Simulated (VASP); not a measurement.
**LiBr under changes of volume**

One of the cells (26.129 Å³/atom); the others are scaled copies at fixed shape and fractional positions:

```
CELL_PARAMETERS angstrom
0.00000 2.96739 2.96739
2.96739 0.00000 2.96739
2.96739 2.96739 0.00000
ATOMIC_POSITIONS crystal
Li 0.75000 0.75000 0.75000
Br 0.00000 0.00000 0.00000
```

The cell was built by a generator and needn't be a form met in nature.

- Program: VASP 6.6.1
- Functional: PBE
- Potentials or basis: VASP PAW PBE potentials, release 64 (Li_sv, Br)
- Cutoff: 520 eV
- k mesh: 8 × 8 × 8
- Occupations: fermi-dirac, width 0.05 eV
- Spin: no spin polarisation

```csv
volume (Å³/atom),energy over the lowest point (meV/atom),gap on the mesh (eV)
24.080,5.91,5.10
24.592,2.28,5.04
25.104,0.18,4.99
26.129,0.00,4.88
26.641,?,?
27.154,4.33,4.79
```

Task: What does the run at 26.641 Å³/atom give?

Result: Energy over the lowest point 1.66 meV/atom; gap on the mesh 4.84 eV.

Worked out: A Birch-Murnaghan fit of order 3 (a polynomial in V^(-2/3)) to the other rows has its minimum at 25.64 Å³/atom with B0 = V·E''(V) = 19.4 GPa and B' = 4.2. It gives 1.66 meV/atom at 26.641 Å³/atom, against the run's 1.66. A straight line through the other rows of the gap, of slope -2.59 eV per unit of ln V (its deformation potential), gives 4.84 eV, against the run's 4.84.

Energies are extrapolated to zero smearing.

Caveats: the cutoff is under 1.25 times the usual one of these potentials, so pressure, stress and relaxed cells hold a basis-set (Pulay) error.

A mesh can miss the band edges. Spin-orbit coupling on Br is left out.

Time and hardware: 6 timed runs behind this (PBE equation of state; inputs of 2 atoms) took 16 to 19 s of wall time each (median 17 s), on one MPI rank of Intel Xeon Platinum 8259CL (Skylake/Cascade Lake). Launch command: `mpirun -np 1 vasp_std > vasp.out`. The hosts were shared, so the times are rough.
